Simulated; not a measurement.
Theory: DFT PBE, scalar-relativistic, plane waves, PAW. All cells share a 420 eV cutoff and Γ-centred k meshes spaced at most about 0.3 Å⁻¹ (about 0.25 or finer for metals, 2π included). No spin polarisation.

Temperature and zero-point effects are left out.

Task: Order these relaxed structures of B3N2 by energy, lowest first, with the energy over the lowest of them.
1.

Space group P6/mmm (No. 191). a = 3.336 Å, b = 3.336 Å, c = 9.202 Å, α = 90.00°, β = 90.00°, γ = 120.00°
| atom | site | symmetry | x | y | z |
| --- | --- | --- | --- | --- | --- |
| B | 3f | mmm | 0.5000 | 0.0000 | 0.0000 |
| N | 2e | 6mm | 0.0000 | 0.0000 | 0.4401 |

2.

Space group P-3m1 (No. 164). a = 2.473 Å, b = 2.473 Å, c = 12.492 Å, α = 90.00°, β = 90.00°, γ = 120.00°
| atom | site | symmetry | x | y | z |
| --- | --- | --- | --- | --- | --- |
| B | 1a | -3m. | 0.0000 | 0.0000 | 0.0000 |
| B | 2d | 3m. | 0.3333 | 0.6667 | 0.6676 |
| N | 2d | 3m. | 0.3333 | 0.6667 | 0.3324 |

Result: 2 (0 meV/atom), 1 (871 meV/atom). Counting N atoms around B (those within 1.25 times the shortest such distance or 1.15 times the sum of covalent radii, 1.27 where that leaves under three; a plus sign parts nearer from farther groups; the shortest distance is added where it exceeds 1.18 times the sum of covalent radii; a slash parts the counts of unlike sites): cell 2 has B 3/6+6 from 4.4 Å; cell 1 has B 4+8 from 4.4 Å. Cell 1 holds B–B nets (shortest 1.67 Å) and N–N pairs as short as in free N₂ molecules (shortest 1.10 Å); in cell 2 the shortest B–B distance is 2.47 Å and the shortest N–N distance is 2.47 Å. Both come from invented guesses.

No dispersion correction is applied, so the spacing and binding between layers, chains or molecules are poorly described (P-3m1, P6/mmm), and this can change margins and order among such cells. In P-3m1, P6/mmm an odd number of electrons in the primitive cell allows no gap without spin; a larger cell or a magnetic state could open one. Cells relaxed within their symmetry can be saddle points. Some types were kept out of the candidates beforehand, so the set may lack a known form.
